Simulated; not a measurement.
SCF settings study, LaCu2

LaCu2 is taken as a randomly packed, unrelaxed cell, 6 atoms in the cell.

```
CELL_PARAMETERS angstrom
4.58264 0.77015 -1.11971
0.55710 5.88715 1.07401
-0.28649 0.52108 4.94991
ATOMIC_POSITIONS crystal
Cu 0.40977 0.65223 0.23550
Cu 0.45401 0.97559 0.44237
Cu 0.63256 0.96244 0.03448
Cu 0.26844 0.58410 0.67954
La 0.99610 0.09598 0.68858
La 0.89523 0.48630 0.03393
```

Numbers behind element symbols give the atom's place in this list.

Method: DFT, r2SCAN, PAW, plane waves, scalar-relativistic (development build ahead of 0.2.0).

* Plane-wave cutoff: 500 eV
* k-point mesh: 4×4×4 (Γ-centred)
* Occupations: Fermi–Dirac smearing, 0.05 eV
* Valence electrons: 98
* Spin: off

The starting density is a sum of atomic densities corrected by a trained network, so it is already close to self-consistency.

The run was started with:
```sh
dft run input.yaml --threads 2 --pin off --max-ram 5120MiB --backend cpu --events-out ev --progress --plain --runs-dir out
```

Machine: 2 threads of Intel(R) Xeon(R) Processor @ 2.50GHz (Skylake/Cascade Lake), on a shared host.

Each row changes the named settings. The search for lower states is off throughout, and rows that name a mixer don't switch to direct minimisation unless they say so. “A, then B” is a new run with the settings A changed by B. Counts include iterations that the program adds to test a close or to solve more bands, and some failed runs stop two short of their limit.

| settings | iteration limit | outcome | wall time (s) | result against the default run |
| --- | --- | --- | --- | --- |
| default SCF settings | default | converged in 13 iterations | 88 | reference |
| linear mixing, β 0.2, Kerker | 60 | not converged after 60 iterations | 240 | slow |
| linear mixing, β 0.2, Kerker, then β raised to 0.5 | 60 | not converged after 60 iterations | 540 | cycles |
| linear mixing, β 0.2, Kerker, then β lowered to 0.05 | 60 | not converged after 60 iterations | 220 | slow |
| linear mixing, β 0.2, Kerker, then preconditioner removed | 60 | converged in 30 iterations | 120 | the same free energy |
| linear mixing, β 0.2, Kerker, then iteration limit raised to 200 | 200 | converged in 64 iterations | 230 | the same free energy |
| Fermi–Dirac width 0.0005 eV, no switch to direct minimisation | 60 | converged in 13 iterations | 85 | free energy shifted by +2.1 meV/atom, zero-width estimate shifted by -0.1 meV/atom, forces change by up to 0.049 eV/Å, pressure -0.6 GPa against -0.5 |
| Fermi–Dirac smearing, width 0.8 eV | 60 | converged in 15 iterations | 87 | free energy shifted by -761 meV/atom, zero-width estimate shifted by +93.2 meV/atom, so these numbers say nothing of the material, forces change by up to 0.335 eV/Å, pressure 5.0 GPa against -0.5 |
| fixed occupations | 60 | converged in 14 iterations | 93 | free energy shifted by +17.4 meV/atom, zero-width estimate shifted by +15.2 meV/atom, but the bands overlap, so whole fillings don't suit this cell, forces change by up to 0.088 eV/Å |
| Anderson, β 0.02, history 8, no preconditioner | 60 | converged in 28 iterations | 120 | the same free energy |
| Fermi–Dirac smearing, width 0.05 eV | 60 | converged in 13 iterations | 73 | the same free energy |
| linear mixing, β 0.5, no preconditioner | 60 | cut off at the time limit after 24 iterations | 710 | diverges |
| linear mixing, β 0.9, no preconditioner | 60 | cut off at the time limit after 20 iterations | 700 | cycles |
| cutoff 250 eV | 60 | converged in 11 iterations | 23 | free energy shifted by +1688 meV/atom, so these numbers say nothing of the material, forces change by up to 0.224 eV/Å, pressure 0.4 GPa against -0.5 |
| Broyden, β 0.7, preconditioner Resta | 60 | converged in 13 iterations | 75 | the same free energy, Resta's filter was dropped, as the levels read as a metal's, so the mixing went unfiltered |

With the default settings (MSR1 mixing, preconditioner Kerker) the run converges, with no gap on the k-mesh. At the default threshold and band count the same state takes 13 iterations at best (“default SCF settings”) and 64 at worst (“linear mixing, β 0.2, Kerker, then iteration limit raised to 200”). 5 of 15 runs gave no result.
